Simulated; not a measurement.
# LDA, PBE, PBEsol and r²SCAN on Rh

```
Rh
1.0
    -1.53523    1.53523    1.53523
     1.53523   -1.53523    1.53523
     1.53523    1.53523   -1.53523
Rh
1
Direct
  0.00000 0.00000 0.00000
```

Conventional cell: a = 3.070 Å, b = 3.070 Å, c = 3.070 Å, α = 90.00°, β = 90.00°, γ = 90.00°. Around Rh (atom 1) lie 8 Rh at 2.66 Å.

The cell was built from the bcc type and relaxed in the same program, and has space group Im-3m; it needn't be a known or the stable phase.

Spin polarisation is left out, and whether a magnetic state lies lower isn't shown here.

One fixed cell is solved with several functionals by all-electron LAPW, scalar-relativistically. A positive pressure means that the functional wants a larger cell.

The runs use a Γ-centred 16×16×16 k mesh, Fermi–Dirac smearing of 0.05 eV, basis error target 0.5 meV/atom, no spin polarisation.

| setting | P (GPa) | lowest level at Γ above −25 eV, from the valence-band top or, without a gap, the Fermi level (eV) |
| --- | --- | --- |
| PBE | -0.05 | -7.40 |
| LDA | ? | -7.51 |
| PBEsol | ? | -7.50 |
| r²SCAN | -6.02 | -7.53 |

Problem. Give the missing entry: row "LDA", column "P (GPa)".

Solution. -15.51.

Problem. Give the missing entry: row "PBEsol", column "P (GPa)".

Solution. -9.92.

Timing: 4 timed runs behind this took 18 to 21 s of wall time each, on one thread of AMD EPYC 7R43 (Zen 3) or Arm Neoverse V1. Launch command: `dft run input.yaml --threads 1 --pin off --max-ram 2048MiB --backend cpu --events-out ev --progress --plain --runs-dir out`. The hosts were shared with other jobs. The program was a development build.
